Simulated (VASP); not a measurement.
# Li3Sb (Fm-3m) in VASP: settings compared, part 2 of 2

VASP 6.6.1.

## 3. Single point, PBE

Contents of INCAR:

```
SYSTEM = Li3Sb
PREC     = Accurate       ! precision mode
ENCUT    = 520            ! plane-wave cutoff, eV
EDIFF    = 1E-6           ! SCF threshold, eV
ISMEAR   = 0              ! smearing method
SIGMA    = 0.01           ! smearing width, eV
LREAL    = .FALSE.        ! projectors in reciprocal space
LASPH    = .TRUE.         ! aspherical terms in the spheres
NELM     = 80             ! most SCF steps
ALGO     = Normal         ! electronic algorithm
ISIF     = 2              ! what is computed and relaxed
LWAVE    = .FALSE.        ! write WAVECAR
LCHARG   = .TRUE.         ! write CHGCAR
GGA      = PE             ! functional
LELF     = .TRUE.         ! ELF
LVHAR    = .TRUE.       
NBANDS   = 15             ! bands
```

Contents of KPOINTS:

```
regular mesh
0
G
  6 6 6
  0 0 0
```

Contents of POSCAR:

```
Li3Sb
1.0
    0.0000000000      3.2716755499      3.2716755499
    3.2716755499      0.0000000000      3.2716755499
    3.2716755499      3.2716755499      0.0000000000
Li Sb
3 1
Direct
    0.2500000000      0.2500000000      0.2500000000
    0.7500000000      0.7500000000      0.7500000000
    0.5000000000      0.5000000000      0.5000000000
    0.0000000000      0.0000000000      0.0000000000
```

Potentials or basis: VASP PAW PBE potentials, release 64 (Li_sv, Sb).

Started as:

```
> cat potpaw_PBE.64/Li_sv/POTCAR potpaw_PBE.64/Sb/POTCAR > POTCAR
> mpirun -np 1 vasp_std > vasp.out
```

OUTCAR:

```text
SYSTEM = Li3Sb
   PREC = Accurate
   ENCUT = 520
   EDIFF = 1E-6
   ISMEAR = 0
   LREAL = .FALSE.
   LASPH = .TRUE.
   NELM = 80
   ISIF = 2
   GGA = PE

 ion  position               nearest neighbor table
   1  0.250  0.250  0.250-   4 2.83   4 2.83   4 2.83   4 2.83
   2  0.750  0.750  0.750-   4 2.83   4 2.83   4 2.83   4 2.83
   3  0.500  0.500  0.500-
   4  0.000  0.000  0.000-   2 2.83   2 2.83   2 2.83   1 2.83   2 2.83   1 2.83   1 2.83   1 2.83

  LATTYP: Found a face centered cubic cell.
 ALAT       =     6.5433510998

  Lattice vectors:

 A1 = (   0.0000000000,   3.2716755499,   3.2716755499)
 A2 = (   3.2716755499,   0.0000000000,   3.2716755499)
 A3 = (   3.2716755499,   3.2716755499,   0.0000000000)

Analysis of symmetry for initial positions (statically):
=====================================================================
 Subroutine PRICEL returns:
 Original cell was already a primitive cell.

 Routine SETGRP: Setting up the symmetry group for a
 face centered cubic supercell.

 Subroutine GETGRP returns: Found 48 space group operations
[... 179 lines left out ...]
      9       7.0111      0.00000
     10       7.0111      0.00000
     11       7.0111      0.00000
     12       9.0286      0.00000
     13       9.0287      0.00000
     14       9.0287      0.00000
[... 257 lines left out ...]
      2     -42.0295      2.00000
      3     -42.0280      2.00000
      4      -4.2970      2.00000
      5       0.9206      2.00000
      6       1.4952      2.00000
      7       1.6089      2.00000
      8       5.9395      0.00000
      9       8.0394      0.00000
     10       8.6412      0.00000
     11      10.3251      0.00000
     12      11.4014      0.00000
     13      12.3195      0.00000
     14      12.8775      0.00000
     15      14.0325      0.00000

------------------------ aborting loop because EDIFF is reached ----------------------------------------

  FORCE on cell =-STRESS in cart. coord.  units (eV):
  Direction    XX          YY          ZZ          XY          YZ          ZX
  --------------------------------------------------------------------------------------
  -------------------------------------------------------------------------------------
  Total        0.0472873      0.0472873      0.0472873     -0.0000000      0.0000000      0.0000000
  in kB        1.0817187      1.0817187      1.0817187     -0.0000000      0.0000000      0.0000000
  external PRESSURE =       1.0817187 kB  Pullay stress =       0.0000000 kB

 VOLUME and BASIS-vectors are now :
 -----------------------------------------------------------------------------
  energy-cutoff  :      520.00
  volume of cell :       70.04
      direct lattice vectors                 reciprocal lattice vectors
     0.000000000  3.271675550  3.271675550    -0.152826890  0.152826890  0.152826890
     3.271675550  0.000000000  3.271675550     0.152826890 -0.152826890  0.152826890
     3.271675550  3.271675550  0.000000000     0.152826890  0.152826890 -0.152826890

 POSITION                                       TOTAL-FORCE (eV/Angst)
 -----------------------------------------------------------------------------------
      1.63584      1.63584      1.63584        -0.000000     -0.000000     -0.000000
      4.90751      4.90751      4.90751         0.000000      0.000000      0.000000
      3.27168      3.27168      3.27168         0.000000      0.000000      0.000000
      0.00000      0.00000      0.00000         0.000000      0.000000      0.000000
 -----------------------------------------------------------------------------------
    total drift:                                0.000000      0.000000      0.000000

  FREE ENERGIE OF THE ION-ELECTRON SYSTEM (eV)
  ---------------------------------------------------
  free  energy   TOTEN  =       -12.4160622661 eV

  energy  without entropy=      -12.4160622661  energy(sigma->0) =      -12.41606227
```

OSZICAR:

```text
N       E                     dE             d eps       ncg     rms          rms(c)
DAV:   1     0.549028862711E+02    0.54903E+02   -0.57740E+03   480   0.883E+02
DAV:   2    -0.131270777528E+01   -0.56216E+02   -0.53748E+02   620   0.211E+02
DAV:   3    -0.122394623645E+02   -0.10927E+02   -0.10799E+02   932   0.472E+01
DAV:   4    -0.124810692389E+02   -0.24161E+00   -0.24156E+00   589   0.124E+01
DAV:   5    -0.124896703312E+02   -0.86011E-02   -0.86008E-02   783   0.191E+00    0.312E+00
DAV:   6    -0.124362820170E+02    0.53388E-01   -0.24860E-02   649   0.106E+00    0.182E+00
DAV:   7    -0.124161415552E+02    0.20140E-01   -0.32862E-02   815   0.952E-01    0.227E-01
DAV:   8    -0.124160669797E+02    0.74575E-04   -0.75012E-03   617   0.486E-01    0.595E-02
DAV:   9    -0.124160838586E+02   -0.16879E-04   -0.18222E-04   759   0.857E-02    0.460E-02
DAV:  10    -0.124160644689E+02    0.19390E-04   -0.18663E-05   720   0.257E-02    0.146E-02
DAV:  11    -0.124160600073E+02    0.44616E-05   -0.60288E-06   720   0.164E-02    0.281E-03
DAV:  12    -0.124160629441E+02   -0.29368E-05   -0.26560E-07   394   0.472E-03    0.189E-03
DAV:  13    -0.124160622661E+02    0.67804E-06   -0.10667E-07   366   0.250E-03
   1 F= -.12416062E+02 E0= -.12416062E+02  d E =-.840332E-29
```

Wall time 16 s (1 thread of AMD EPYC 9R45 (Zen 5), shared host); peak memory 0.17 GiB.

What came out:

```
Free energy            : -12.4161 eV
Band gap on the k mesh : 0.72 eV, indirect (least direct gap 2.33 eV)
```

Levels at points of the mesh, in eV from the valence-band top:
```tsv
k point	band 4	band 5	band 6	band 7	band 8	band 9	band 10	band 11
(0.00, 0.00, 0.00)	-9.30	0.00	0.00	0.00	2.33	2.97	2.97	2.97
(0.50, 0.00, 0.00)	-8.61	-3.83	-0.65	-0.65	2.21	2.21	2.35	5.86
(0.50, 0.50, 0.00)	-8.34	-3.35	-2.17	-2.17	0.72	3.03	7.01	7.01
```

Caveat: the cutoff is under 1.25 times the usual one of these potentials, so pressure, stress and relaxed cells hold a basis-set (Pulay) error; spin-orbit coupling is left out, which moves the levels of the heavy elements. A k mesh can miss the band edges.

## 4. Single point, LDA

Contents of INCAR:

```
PREC     = Accurate       # precision mode
ENCUT    = 520            # plane-wave cutoff, eV
EDIFF    = 1E-6           # SCF threshold, eV
ISMEAR   = 0              # smearing method
SIGMA    = 0.01           # smearing width, eV
LREAL    = F              # projectors in reciprocal space
LASPH    = T              # aspherical terms in the spheres
NELM     = 60             # most SCF steps
ALGO     = Fast           # electronic algorithm
ISIF     = 2              # what is computed and relaxed
LWAVE    = F              # write WAVECAR
LCHARG   = T              # write CHGCAR
LELF     = T              # ELF
LVHAR    = T            
NBANDS   = 15             # bands
```

Contents of KPOINTS:

```
regular mesh
0
Gamma
  6 6 6
```

POSCAR is that of step 3.

Potentials or basis: VASP PAW LDA potentials, release 64 (Li_sv, Sb).

Started as:

```
> cat potpaw_LDA.64/Li_sv/POTCAR potpaw_LDA.64/Sb/POTCAR > POTCAR
> mpirun -np 1 vasp_std > vasp.out
```

Run time: 19 s. Hardware: 1 thread of AMD EPYC 9R45 (Zen 5), shared host; peak memory 0.14 GiB.

It converged, with:

```yaml
Free_energy: -13.7159 eV
Band_gap_on_the_k_mesh: 0.74 eV, indirect (least direct gap 2.30 eV)
```

Levels at points of the mesh, in eV from the valence-band top:
```csv
k point,band 3,band 4,band 5,band 6,band 7,band 8,band 9,band 10,band 11,band 12
"(0.00, 0.00, 0.00)",-45.11,-9.32,0.00,0.00,0.00,2.30,2.95,2.95,2.95,4.91
"(0.50, 0.00, 0.00)",-45.12,-8.66,-3.79,-0.65,-0.65,2.20,2.20,2.33,5.86,7.96
"(0.50, 0.50, 0.00)",-45.12,-8.39,-3.32,-2.17,-2.17,0.74,3.08,6.93,6.93,8.45
```

Caveat: the cutoff is under 1.25 times the usual one of these potentials, so pressure, stress and relaxed cells hold a basis-set (Pulay) error; spin-orbit coupling is left out, which moves the levels of the heavy elements.

## 5. Single point, r2SCAN

POSCAR is that of step 4.

Contents of INCAR.step1:

```
PREC     = Accurate       # precision mode
ENCUT    = 520            # plane-wave cutoff, eV
ISMEAR   = 0              # smearing method
SIGMA    = 0.01           # smearing width, eV
LREAL    = False          # projectors in reciprocal space
LASPH    = True           # aspherical terms in the spheres
NELM     = 60             # most SCF steps
NBANDS   = 15             # bands
GGA      = PE             # functional
ALGO     = Normal         # electronic algorithm
EDIFF    = 1E-4           # SCF threshold, eV
LWAVE    = True           # write WAVECAR
LCHARG   = False          # write CHGCAR
```

Contents of INCAR.step2:

```
PREC     = Accurate       # precision mode
ENCUT    = 520            # plane-wave cutoff, eV
EDIFF    = 1E-6           # SCF threshold, eV
ISMEAR   = 0              # smearing method
SIGMA    = 0.01           # smearing width, eV
LREAL    = False          # projectors in reciprocal space
LASPH    = True           # aspherical terms in the spheres
NELM     = 60             # most SCF steps
ALGO     = Normal         # electronic algorithm
ISIF     = 2              # what is computed and relaxed
LWAVE    = False          # write WAVECAR
LCHARG   = False          # write CHGCAR
METAGGA  = R2SCAN         # meta-GGA
LMIXTAU  = True         
NBANDS   = 15             # bands
ISTART   = 1
```

KPOINTS is that of step 4.

Potentials or basis: VASP PAW PBE potentials, release 64 (Li_sv, Sb).

Started as:

```
> cat potpaw_PBE.64/Li_sv/POTCAR potpaw_PBE.64/Sb/POTCAR > POTCAR
> cp INCAR.step1 INCAR
> mpirun -np 1 vasp_std > vasp.out
> cp INCAR.step2 INCAR
> mpirun -np 1 vasp_std > vasp.out
```

Run time: 75 s. Hardware: 1 thread of AMD EPYC 9R45 (Zen 5), shared host; peak memory 0.18 GiB.

It converged, with:

```
Free energy            : -35.8402 eV
Band gap on the k mesh : 1.15 eV, indirect (least direct gap 3.13 eV)
```

Levels at points of the mesh, in eV from the valence-band top:
| k point | band 3 | band 4 | band 5 | band 6 | band 7 | band 8 | band 9 | band 10 | band 11 | band 12 |
| --- | --- | --- | --- | --- | --- | --- | --- | --- | --- | --- |
| (0.00, 0.00, 0.00) | -47.69 | -9.64 | 0.00 | 0.00 | 0.00 | 3.13 | 3.38 | 3.38 | 3.38 | 5.75 |
| (0.50, 0.00, 0.00) | -47.69 | -8.90 | -3.91 | -0.67 | -0.67 | 2.62 | 2.62 | 2.97 | 6.74 | 8.81 |
| (0.50, 0.50, 0.00) | -47.69 | -8.61 | -3.43 | -2.22 | -2.22 | 1.15 | 3.54 | 7.82 | 7.82 | 9.42 |

Caveat: the cutoff is under 1.25 times the usual one of these potentials, so pressure, stress and relaxed cells hold a basis-set (Pulay) error; the PAW data sets were made with another functional, which shifts forces and pressure a little; spin-orbit coupling is left out, which moves the levels of the heavy elements.

## 6. Summary

```csv
level,potentials or basis,gap on the mesh (eV)
PBE,"VASP PAW PBE potentials, release 64 (Li_sv, Sb)",0.72
LDA,"VASP PAW LDA potentials, release 64 (Li_sv, Sb)",0.74
r2SCAN,"VASP PAW PBE potentials, release 64 (Li_sv, Sb)",1.15
```

Alike in all rows: task single point; no spin polarisation; cell as given; k mesh 6 × 6 × 6; cutoff (eV) 520; smearing gaussian 0.01 eV.

Caveats: the cutoff is under 1.25 times the usual one of these potentials, so pressure, stress and relaxed cells hold a basis-set (Pulay) error; spin-orbit coupling is left out, which moves the levels of the heavy elements; the PAW data sets were made with another functional, which shifts forces and pressure a little (some runs).

Total energies depend on the potentials used, so only differences within one code and one set of settings carry meaning.
